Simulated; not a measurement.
# Calculated Ge-73 NMR of the central transition for GeS2 at a changed volume

Cell: a COD entry, relaxed with PBE at fixed cell and then changed (volume scaled by 1.06, ions relaxed).

Space group Fdd2 (No. 43); a = 11.8887, b = 22.7782, c = 6.9945 Å.

```
site  Wyckoff  site symmetry       x       y       z
 Ge1       8a            ..2  0.0000  0.0000  0.9969
 Ge3      16b              1  0.6268  0.8626  0.5109
  S7      16b              1  0.5494  0.4259  0.8007
 S11      16b              1  0.6587  0.5216  0.1574
 S15      16b              1  0.5607  0.3714  0.3106
```

One atom of each set is listed; the run and its k-mesh use a cell of 18 atoms with edges of 11.91, 6.90, 12.85 Å.

All values are calculated (DFT, PBE, plane waves and PAW, scalar-relativistic, 420 eV cutoff, Γ-centred 6×6×6 k-points, Fermi–Dirac smearing 0.02 eV), not measured.

Ge-73 has I = 9/2 and Q = -196.0 mb (Pyykkö 2018); at 14.1 T its Larmor frequency is ν₀ = 21.0 MHz. Only the quadrupole interaction is simulated: positions count from each site's isotropic chemical shift, and shift anisotropy, dipolar and J coupling are left out.

Simulated pattern of one Ge site (static powder, Gaussian broadening 2 kHz):

offset (kHz), height and a bar:
```
   -37.30          0 
   -35.79          1 
   -34.28         18 ######
   -32.77         49 ###############
   -31.25         58 #################
   -29.74         63 ###################
   -28.23         70 #####################
   -26.72         82 #########################
   -25.21        100 ##############################
   -23.69         89 ###########################
   -22.18         72 ######################
   -20.67         63 ###################
   -19.16         58 #################
   -17.64         55 ################
   -16.13         52 ################
   -14.62         50 ###############
   -13.11         48 ##############
   -11.59         47 ##############
   -10.08         46 ##############
    -8.57         45 ##############
    -7.06         45 #############
    -5.55         44 #############
    -4.03         44 #############
    -2.52         44 #############
    -1.01         44 #############
     0.50         38 ###########
     2.02         35 ###########
     3.53         36 ###########
     5.04         38 ###########
     6.55         40 ############
     8.07         43 #############
     9.58         48 ##############
    11.09         54 ################
    12.60         66 ####################
    14.12         90 ###########################
    15.63         89 ###########################
    17.14         58 #################
    18.65         20 ######
    20.16          1 
    21.68          0
```

Problem. Which |C_Q| and η does the pattern imply?

Solution. The pattern spans 52.2 kHz before broadening and its centre of gravity is at -8.89 kHz, which fixes P_Q; the places of the horns and steps fix η. That gives P_Q = 11.6 MHz, |C_Q| = 11.5 MHz and η = 0.15, the values that the calculation gives site Ge1 (4 S at 2.25 Å). The other sites have |C_Q| = 5.65 MHz. The sign of C_Q can't be read from the pattern.

The database positions were far from equilibrium, so the relaxed structure may not be the compound's real one.

The run behind this (18 atoms in its input) took 3 min (wall time) on 4 threads of Intel Xeon Platinum 8488C (Sapphire Rapids), with a peak memory of 2.7 GiB. Command: `dft run input.yaml --threads 4 --pin off --max-ram 8192MiB --backend cpu --events-out ev --progress --plain --runs-dir out`. The host was shared, and the program was a development build.
